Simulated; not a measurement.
Single points with r2SCAN, PAW, spin-restricted, at the geometries given.

Question: Rank them by the largest positive Bader charge, smallest first.
A.
LiMgPH (500 eV, 5×5×5 mesh on the cell that ran, as a rule the primitive one, gaussian 0.0147 eV)
```cif
data_structure
_symmetry_space_group_name_H-M 'P 1'
_symmetry_Int_Tables_number 1
_cell_length_a 4.4046
_cell_length_b 4.4042
_cell_length_c 4.3827
_cell_angle_alpha 59.446
_cell_angle_beta 59.882
_cell_angle_gamma 58.595
_cell_volume 59.15
loop_
_atom_site_label
_atom_site_type_symbol
_atom_site_fract_x
_atom_site_fract_y
_atom_site_fract_z
_atom_site_occupancy
Li1 Li 0.72466 0.73089 0.75412 1
Mg1 Mg 0.23094 0.25618 0.25042 1
P1 P 0.99553 0.98705 0.99945 1
H1 H 0.47048 0.52629 0.57161 1
```
B.
BaPd2Se2 (500 eV, 9×9×5 mesh on the cell that ran, as a rule the primitive one, gaussian 0.042 eV)
```
Ba Pd Se
1.0
     4.41400    0.00000    0.00000
    -2.20700    3.82264    0.00000
     0.00000    0.00000    7.23992
Ba Pd Se
1 2 2
Direct
  0.00000 0.00000 0.00000
  0.33330 0.66670 0.62250
  0.66670 0.33330 0.37750
  0.33330 0.66670 0.25290
  0.66670 0.33330 0.74710
```
C.
Li (500 eV, 5×5×5 mesh on the cell that ran, as a rule the primitive one, fermi-dirac 0.1 eV)
```
Li
1.0
    -0.04849    3.07799    3.08462
     3.20555   -0.06215    3.09828
     3.25998    3.14608   -0.11657
Li
2
Direct
  0.24418 0.22748 0.25784
  0.70596 0.81431 0.71151
```

Answer: C (+0.67 e), B (+1.33 e), A (+1.64 e).

Origins: Li, a cell with a point defect; BaPd2Se2, a known structure type with other elements, at an estimated volume; LiMgPH, a cell with a point defect. Caveats for one or more cells: the k mesh is coarse if the cell is a metal; many states at the Fermi level without spin polarisation, so a magnetic state may lie lower.

Cost: 3 timed runs behind this (inputs of 2 to 5 atoms) took 40 s to 2 min of wall time each, on 1 to 2 threads (processor not recorded). The program was a development build.
